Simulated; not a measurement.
## CaZnGe₂O₆ — Zn-67 NMR of the central transition

Cell: a measured structure from the Crystallography Open Database (COD) whose atoms were relaxed with PBE, the cell held.

```xyz
20
Lattice="5.0830 -4.5048 0.0000 5.0830 4.5048 0.0000 -1.4238 0.0000 5.2472" Properties=species:S:1:pos:R:3 pbc="T T T"
Ca    4.7270   -1.7559    1.3118
Ca    4.0151    1.7559    3.9354
Zn    4.7270    3.6742    1.3118
Zn    4.0151   -3.6742    3.9354
Ge    2.5723    0.8922    1.1845
Ge    6.8817    0.8922    1.4391
Ge    6.1698   -0.8922    4.0626
Ge    1.8604   -0.8922    3.8081
O     0.9001    0.8383    0.7046
O     8.5539    0.8383    1.9190
O     7.8420   -0.8383    4.5425
O     0.1882   -0.8383    3.3282
O     3.1863    2.3785    1.8253
O     6.2677    2.3785    0.7982
O     5.5558   -2.3785    3.4218
O     2.4744   -2.3785    4.4489
O     2.2742    0.2907    5.1487
O     5.7561    0.2907    2.7221
O     6.4680   -0.2907    0.0985
O     2.9861   -0.2907    2.5251
```

Sites (sets of like atoms) are named by element and the number of their first atom in this list.

Computed with an electronic-structure code: DFT, r2SCAN, plane waves and PAW, scalar-relativistic, 500 eV cutoff, Γ-centred 3×3×4 k-points, Fermi–Dirac smearing 0.02 eV.

Zn-67 has I = 5/2 and Q = 122.0 mb (Pyykkö 2018); at 14.1 T its Larmor frequency is ν₀ = 37.6 MHz. Only the quadrupole interaction is simulated: positions count from each site's isotropic chemical shift, and J coupling is left out, as are shift anisotropy and dipolar coupling, which fast spinning averages.

(1) Give C_Q, η, the quadrupolar product P_Q = |C_Q|(1 + η²/3)^½, the second-order isotropic shift and the breadth of the pattern (fast magic-angle spinning) for each Zn site.

Answers

(1) 

```csv
site,first shell,C_Q (MHz),η,P_Q (MHz),δ_QIS (ppm),breadth (kHz)
Zn,6 O at 2.08–2.18 Å,-3.15,0.52,3.29,-45.8,4.00
```

δ_QIS = −(ν_Q²/30ν₀²)[I(I+1) − 3/4](1 + η²/3) × 10⁶ ppm with ν_Q = 3|C_Q|/[2I(2I−1)]; it falls as 1/B₀² in ppm, and the breadth as 1/B₀ in kHz.

The largest force is 0.5 eV/Å, so the atoms aren't at the calculated equilibrium and relaxing them would move these values. With these PAW files V_zz is typically within 2 to 3 % of all-electron values, but misses above 10 % occur on Zn.

Run time: the run behind this (20 atoms in its input) needed 60 s of wall time on one thread of Intel Xeon Platinum 8259CL (Skylake/Cascade Lake). Launch command: `dft run input.yaml --threads 1 --pin off --max-ram 3072MiB --backend cpu --events-out ev --progress --plain --runs-dir out`. The host was shared, so the time is rough. The program was a development build.
